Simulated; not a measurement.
## LiBe₄: which arrangement of Li and Be?

The calculation used DFT PBE, scalar-relativistic, plane waves, PAW. Settings: cutoff 420 eV, Γ-centred meshes spaced at most about 0.3 Å⁻¹, and about 0.25 Å⁻¹ or finer for metals (2π included), Gaussian smearing. No spin polarisation.

These are static total energies at zero pressure. Each row is a relaxed arrangement of Li and Be on shared sites of the bcc type. The column n gives the unlike atoms among the 8 nearest shared sites, averaged over those sites; energies count from the lowest row.

```tsv
row	space group	source	atoms	n (of 8)	V (Å³/atom)	gap on mesh (eV)	ΔE (meV/atom)
1	Fmmm (No. 69)	invented	5	1.60	8.77	0	34.6
2	R-3m (No. 166)	invented	10	2.80	8.67	0	?
3	R-3m (No. 166)	invented	5	3.20	8.64	0	0.0
```

The cell of row 2:

```cif
data_structure
_symmetry_space_group_name_H-M 'R-3m:H'
_symmetry_Int_Tables_number 166
_cell_length_a 3.6766
_cell_length_b 3.6766
_cell_length_c 22.2129
_cell_angle_alpha 90.000
_cell_angle_beta 90.000
_cell_angle_gamma 120.000
_cell_volume 260.04
loop_
_atom_site_label
_atom_site_type_symbol
_atom_site_symmetry_multiplicity
_atom_site_Wyckoff_symbol
_atom_site_fract_x
_atom_site_fract_y
_atom_site_fract_z
_atom_site_occupancy
Li1 Li 6 c 0.33333 0.66667 0.71940 1
Be1 Be 6 c 0.33333 0.66667 0.92244 1
Be2 Be 6 c 0.66667 0.33333 0.68574 1
Be3 Be 6 c 0.66667 0.33333 0.88240 1
Be4 Be 6 c 0.33333 0.66667 0.82505 1
```

Question: Take rows 1 and 3 to fix a model with nearest pairs alone, and estimate the missing value.

Answer: The slope is (0.0 − 34.6)/(3.20 − 1.60) = -21.6 meV/atom for each unlike neighbour. At n = 2.80 that gives 34.6 + (-21.6) × (2.80 − 1.60) = 8.7 meV/atom. The computed value is 3.8 meV/atom, so the model is off by +4.9. For this one row the model comes near; strain from unlike sizes and farther pairs are left out.

For metals, differences of a few meV/atom aren't resolved. The best arrangement computed on the fcc type lies 45 meV/atom higher than the lowest row. Only small cells were tried. Some types were kept out of the candidates beforehand, so the set may lack a known form.
